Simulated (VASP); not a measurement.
VASP inputs for Li2S (strained antifluorite)

INCAR

```
EDIFF = 1E-7
LCHARG = .TRUE.
ENCUT = 520
LREAL = .FALSE.
METAGGA = R2SCAN
LASPH = .TRUE.
NBANDS = 13
PREC = Accurate
ISIF = 2
LELF = .TRUE.
NELM = 120
SIGMA = 0.01
NSW = 0
LWAVE = .FALSE.
IBRION = -1
ALGO = Normal
ISMEAR = 0
```

KPOINTS

```
KPOINTS created by Atomic Simulation Environment
0
Gamma
8 8 8
0 0 0
```

KPOINTS_OPT

```
special points
7
Reciprocal
0.0000000000 0.0000000000 0.0000000000 1
0.5000000000 0.0000000000 0.5000000000 1
0.6250000000 0.2500000000 0.6250000000 1
0.3750000000 0.3750000000 0.7500000000 1
0.5000000000 0.5000000000 0.5000000000 1
0.5000000000 0.2500000000 0.7500000000 1
0.0000000000 0.5000000000 0.5000000000 1
```

POSCAR

```
S  Li
 1.0000000000000000
     0.0000000000000000    2.7741618611000001    2.8795675376999998
     2.7741618611000001    0.0000000000000000    2.8795675376999998
     2.7741618611000001    2.7741618611000001    0.0000000000000000
 S   Li
   1   2
Cartesian
  0.0000000000000000  0.0000000000000000  0.0000000000000000
  1.3870809305500000  1.3870809305500000  1.4397837688499999
  4.1612427916500003  4.1612427916500003  4.3193513065499998
```

VASP ran with the recommended PBE PAW datasets (12 valence electrons in the cell).

Q: Predict the results.

A: gap between bands v and c 3.73 eV; least direct gap 5.22 eV; pressure 1.5 GPa.

Band v is the last that the valence electrons fill when counted band by band, and c is the next. Levels in eV from the top of v:

```tsv
point	v−1	v	c	c+1
Γ	0.00	0.00	5.22	6.84
X	-1.63	-1.62	3.73	7.91
K	-2.17	-1.14	5.24	9.13
L	-0.70	-0.47	6.83	7.31
W	-1.90	-1.87	6.04	8.36
```

Timing: the r2SCAN single point behind this (3 atoms in its input) needed 2.1 min on one MPI rank of Intel Xeon Platinum 8488C. The command was `mpirun -np 1 vasp_std`. The host was shared with other jobs.
